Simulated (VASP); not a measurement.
# Mg2Ge (strained antifluorite): one PBE single-point calculation in two programs

```cif
data_structure
_symmetry_space_group_name_H-M 'P 1'
_symmetry_Int_Tables_number 1
_cell_length_a 4.5468
_cell_length_b 4.5468
_cell_length_c 4.5016
_cell_angle_alpha 60.329
_cell_angle_beta 60.329
_cell_angle_gamma 59.343
_cell_volume 65.79
loop_
_atom_site_label
_atom_site_type_symbol
_atom_site_fract_x
_atom_site_fract_y
_atom_site_fract_z
_atom_site_occupancy
Ge1 Ge 0.00000 0.00000 0.00000 1
Mg1 Mg 0.25000 0.25000 0.25000 1
Mg2 Mg 0.75000 0.75000 0.75000 1
```

The two codes use different PAW datasets and cutoffs. VASP's cell holds 18 valence electrons and the unnamed code's 34. The unnamed code's stress includes a Pulay correction; VASP's doesn't.

Cutoffs: 520 eV in VASP, 420 eV in the unnamed code. k meshes: 8×8×8 and 8×8×8.

```
                              VASP  unnamed
gap between bands v and c  0.10 eV  0.10 eV
         least direct gap  0.94 eV  0.95 eV
                 pressure  0.1 GPa  0.3 GPa
```

Band v is the last that the valence electrons fill when counted band by band, and c is the next. Levels in eV from the top of v, the unnamed code:

```csv
point,v−1,v,c,c+1
Γ,0.00,0.00,0.95,2.73
X,-2.08,-2.03,0.10,0.43
K,-3.48,-1.62,0.77,3.21
L,-0.83,-0.69,0.92,2.67
W,-3.62,-2.69,2.79,3.68
```

VASP:

| point | v−1 | v | c | c+1 |
| --- | --- | --- | --- | --- |
| Γ | 0.00 | 0.00 | 0.94 | 2.73 |
| X | -2.09 | -2.04 | 0.10 | 0.42 |
| K | -3.48 | -1.62 | 0.77 | 3.21 |
| L | -0.83 | -0.69 | 0.91 | 2.67 |
| W | -3.62 | -2.70 | 2.79 | 3.68 |

Timing: the PBE single point behind this (3 atoms in its input) needed 52 s of wall time on one MPI rank of Intel Xeon Platinum 8488C. Launch command: `mpirun -np 1 vasp_std`. The host was shared, so the time is rough.
